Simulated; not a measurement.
Recipe of this trial structure of In6O: species swapped into a database cell of Ti6O (P-31m, No. 162), with In on the Ti sites. Lengths were set from tabulated atomic sizes, so they are only a guess.

```cif
data_structure
_symmetry_space_group_name_H-M 'P 1'
_symmetry_Int_Tables_number 1
_cell_length_a 6.1076
_cell_length_b 6.1076
_cell_length_c 5.6598
_cell_angle_alpha 90.000
_cell_angle_beta 90.000
_cell_angle_gamma 120.000
_cell_volume 182.84
loop_
_atom_site_label
_atom_site_type_symbol
_atom_site_fract_x
_atom_site_fract_y
_atom_site_fract_z
_atom_site_occupancy
In1 In 0.66886 0.66886 0.26073 1
In2 In 0.00000 0.66886 0.73927 1
In3 In 0.66886 0.00000 0.73927 1
In4 In 0.33114 0.33114 0.73927 1
In5 In 0.00000 0.33114 0.26073 1
In6 In 0.33114 0.00000 0.26073 1
O1 O 0.00000 0.00000 0.00000 1
```

Method: DFT PBE, scalar-relativistic, plane waves, PAW. Cutoff 420 eV, Gaussian smearing, Γ-centred meshes. Cell and atoms relax first on a coarse mesh, the cell is then made exact in the group found at 0.06 to 0.08 Å, and last on a converged mesh; the steps can't lower the symmetry of their start. No spin polarisation.

A guess keeps its type if space group and coordination stay and the shape of the cell changes little (axis ratios within about 15 %, angles within 6°); the volume may change.

Q: Will the relaxed cell still be of the starting type?

A: It keeps its type. The symmetry stays P-31m (No. 162). The volume per atom shrinks by 6.1 %, from 26.1 to 24.5 Å³. The shortest distance goes from 2.50 Å (In–O) to 2.47 Å (In–O). The ratio c/a of the conventional cell changes by a factor of 1.03. Counting neighbours within 15 % of an atom's shortest distance, the start has In 1, O 6 and the end In 1, O 6.

The last run used a 6×6×6 mesh for its 7-atom cell and Gaussian smearing of 0.10 eV. A structure relaxed within its symmetry needn't be a true minimum. Another cell of the same search, in Cm, lies 87 meV/atom lower, so this cell isn't the stable form at this level.

Wall time of the runs with 7 atoms in the input, where recorded: PBE single point (2 runs), 8.7 to 8.8 s each on one thread; PBE cell relaxation (3 runs), 14 s to 6.8 min each on 1 to 4 threads. They ran on Arm Neoverse V2 or Intel Xeon 6975P-C (Granite Rapids). Launch command of the longest: `dft run input.yaml --threads 4 --pin off --max-ram 10240MiB --backend cpu --events-out ev --progress --plain --runs-dir out`. This isn't a like-for-like benchmark. The hosts were shared with other jobs. The program was a development build.
